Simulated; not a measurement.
**perovskite-structured BaThO3, explained**

The computed numbers are results of r²SCAN, scalar-relativistic (no spin polarisation) in a plane-wave PAW code at 500 eV, Γ-centred 6×6×6 mesh, 0.05 eV Gaussian smearing; PAW files: the program's generated set soft_2.

The compound is reported in the structure type of the start. The ideal cubic cell shuts out tilts of the octahedra, which such structures often take.

The relaxed structure (symmetry read at 0.01 Å). Symmetry: Pm-3m, No. 221, cubic system. Conventional cell: a = 4.574 Å, b = 4.574 Å, c = 4.574 Å, α = 90.00°, β = 90.00°, γ = 90.00°. Ba (site symmetry m-3m) is surrounded by 12 O at 3.23 Å. Th (site symmetry m-3m) is surrounded by 6 O at 2.29 Å. O (site symmetry 4/mmm) has 2 Th at 2.29 Å as nearest neighbours. (Shells end 15 % past the nearest neighbour.)

**Question.** Should it be a metal or an insulator?

**Answer.** Formal charges Ba²⁺, Th⁴⁺, O²⁻ balance and leave closed shells on every ion, so a band insulator is expected, and the gap is 3.69 eV.

**Question.** What fixes the bond lengths?

**Answer.** Shannon's ionic radii give a check on the bond lengths: Ba²⁺ with 12 neighbours 1.61 Å + O²⁻ 1.40 Å = 3.01 Å against a computed mean of 3.23 Å; Th⁴⁺ with 6 neighbours 0.94 Å + O²⁻ 1.40 Å = 2.34 Å against a computed mean of 2.29 Å. The largest miss is 7 %; bonds longer than the sum point to crowding of the anions, a structure that doesn't suit these ions, or a functional that overestimates volumes.

**Question.** How ionic is it?

**Answer.** Bader charges against formal ones: Ba +1.61 (+2), Th +2.68 (+4), O −1.43 (−2). The cations give up 71 % of the formal charge; Bader charges stay under formal ones because the anions' density reaches into the cations' basins.

**Question.** How stiff is it, in energy terms?

**Answer.** B0·V0 = 119.4 GPa × 19.14 Å³ = 14.27 eV/atom sets the scale: near the minimum ΔE ≈ ½ B0 V0 x², with x = V/V0 − 1, and a pressure of 1.2 GPa squeezes the volume by about 1 %. At the ends of the curve: x = −4.0 % predicts 11.4 meV/atom and the run gives 12.2; x = +7.0 % predicts 35.0 meV/atom and the run gives 31.2. Compression costs more and expansion less than the parabola says, since the crystal stiffens as it shrinks; B0′ measures that.

**Question.** Which Debye temperature follows from the elastic moduli?

**Answer.** K = 119 GPa and G = 54 GPa (Hill). With a density of 7.240 g/cm³ (mean mass 83.5 u, 19.14 Å³/atom), K = 119.5 and G = 53.6 GPa from the unrounded constants, v_l = √((K + 4G/3)/ρ) = 5140 m/s and v_t = √(G/ρ) = 2720 m/s. The mean [(1/v_l³ + 2/v_t³)/3]^(−1/3) is 3040 m/s, and θ_D = (ħ/k_B)(6π²/V)^(1/3) v_m ≈ 340 K, with V the volume an atom.

All results together:

```
Volume                                                : 19.14 Å³/atom
Band gap                                              : 3.69 eV
Smallest direct gap                                   : 3.69 eV
Bader charges                                         : Ba 1.61; Th 2.68; O -1.43 e
f electrons (orthogonalised atomic orbitals)          : Th 0.84
Formation energy from the elements (0 K, uncorrected) : -3.52 eV/atom
Bulk modulus (Birch–Murnaghan)                        : 119 GPa
Pressure derivative B0′                               : 4.1
Shear modulus (Hill)                                  : 54 GPa
Young's modulus                                       : 140 GPa
Poisson's ratio                                       : 0.30
Elastically stable                                    : yes
```

Semilocal functionals underestimate band gaps, commonly by a third or more. These numbers lack spin–orbit coupling.

Wall-clock times with 5 atoms in the input, where recorded: r2SCAN single point (6 runs), 13 to 35 s each; r2SCAN elastic-constant run, 89 s. They ran on 8 threads (processor not recorded). Each time covers all that its run computed. The program was a development build.
